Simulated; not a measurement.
# SnS: pressure against volume per atom

Results calculated with an electronic-structure code, not measured. Periodic Kohn-Sham DFT of a crystal at fixed atoms; pressure and stress are positive in compression; the energy is the free energy less that of spherical unpolarised free atoms; site moments are those in the method's own spheres, positive along +z.

Cell of the first row (space group F-43m, No. 216):
```
SnS
1.0
      0.0000     3.1953     3.1953
      3.1953     0.0000     3.1953
      3.1953     3.1953     0.0000
Sn S
1 1
Direct
  0.00000 0.00000 0.00000
  0.25000 0.25000 0.25000
```

Settings of every row: method frozen-core PAW; functional PBE; relativity scalar; k mesh 10x10x10; filling fermi-dirac; smearing width 0.08 eV; wave cutoff 420 eV; paw set soft_2.

Atom start moment: 0 on all atoms.

Limits: the cell comes from a prototype or a list of computed structures and needn't be the stable phase.

Limits of some rows: small gap, it may come from the mesh (row 2, 3, 4, 5).

```csv
row,volume per atom (Å³),pressure (GPa)
1,32.625,?
2,33.995,0.757
3,34.689,0.027
4,35.383,-0.64
5,36.77,-1.801
```

Question: what pressure should row 1 give?

Worked fit of pressure. Take u = (V_r/V)^(2/3) − 1 with V_r = 35.036 Å³ an atom, which is twice the finite (Eulerian) strain; such expansions in the strain, on which the Birch-Murnaghan equation of state is built, carry the rest volume and the bulk modulus. The shown rows have u = 0.02031, 0.00666, -0.00655, -0.03169. Least squares give pressure = −0.3142 + 50.468 × u + 112.01 × u² GPa; a straight line predicts inner rows, each left out in turn, worse (root mean square 0.047 against 0.00018 GPa). All shown rows lie on it to the printed digit. The pressure vanishes at u = 0.0061, or V = 34.72 Å³ an atom, and there the bulk modulus at fixed shape and fractions is B = −V dP/dV = (2/3)(1 + u) dP/du = 34.8 GPa. The withheld row has u = 0.04868, so the fit gives −0.3142 + 50.468 × (0.04868) + 112.01 × (0.04868)² = 2.408 GPa.

The calculation gave 2.4 GPa. The fit lies 0.008 GPa (0.19 % of the column's range) above it; its largest miss of a shown row is 0.000 GPa. This row lies beyond the range of the fit.

Time and hardware: 5 timed runs behind this (inputs of 2 atoms) took 6.2 to 19 s of wall time each (median 6.6 s), on one thread (processor not recorded). The program was a development build.
